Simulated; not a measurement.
Computed with DFT PBE, scalar-relativistic, plane waves, PAW. All cells share a 420 eV cutoff and Γ-centred k meshes spaced at most about 0.3 Å⁻¹ (about 0.25 or finer for metals, 2π included). No spin polarisation.

These are static total energies at zero pressure.

Question: Order these relaxed structures of GeW by energy, lowest first, with the energy over the lowest of them.
A.

```
Ge W
1.0
     3.19081    0.00000    0.00000
    -1.59541    2.76333    0.00000
     0.00000    0.00000    7.29727
Ge W
2 2
Direct
  0.33333 0.66667 0.25000
  0.66667 0.33333 0.75000
  0.00000 0.00000 0.00000
  0.00000 0.00000 0.50000
```

B.

```
Ge W
1.0
     3.94309    0.00000    0.00000
    -1.97154    3.41481    0.00000
     0.00000    0.00000    5.08975
Ge W
2 2
Direct
  0.00000 0.00000 0.00000
  0.00000 0.00000 0.50000
  0.33333 0.66667 0.25000
  0.66667 0.33333 0.75000
```

C.

```
Ge W
1.0
     0.00000    2.57761    2.57761
     2.57761    0.00000    2.57761
     2.57761    2.57761    0.00000
Ge W
1 1
Cartesian
  2.5776 2.5776 2.5776
  0.0000 0.0000 0.0000
```

Answer: A (0 meV/atom), C (630 meV/atom), B (659 meV/atom). Forms: A P6_3/mmc; C rock salt type, Fm-3m; B anti-nickel arsenide type, P6_3/mmc. Counting Ge atoms around W (those within 1.25 times the shortest such distance or 1.15 times the sum of covalent radii): A has W 6; C has W 6; B has W 6. B holds Ge–Ge chains (shortest 2.54 Å) (bonds between like non-metal atoms; other contacts aren't counted). All come from invented guesses. The lowest form computed isn't among them: it has the tungsten carbide type, space group P-6m2 (No. 187), 16.1 Å³/atom and lies 23 meV/atom below the best shown. Even the lowest of the cells shown lies +0.24 eV/atom against the elements.

For metals, differences of a few meV/atom aren't resolved. Spin–orbit coupling, which can matter for W, is left out. Cells relaxed within their symmetry can be saddle points. Some structure types and database cells were kept out of the candidates from the start, so a known form may be missing.
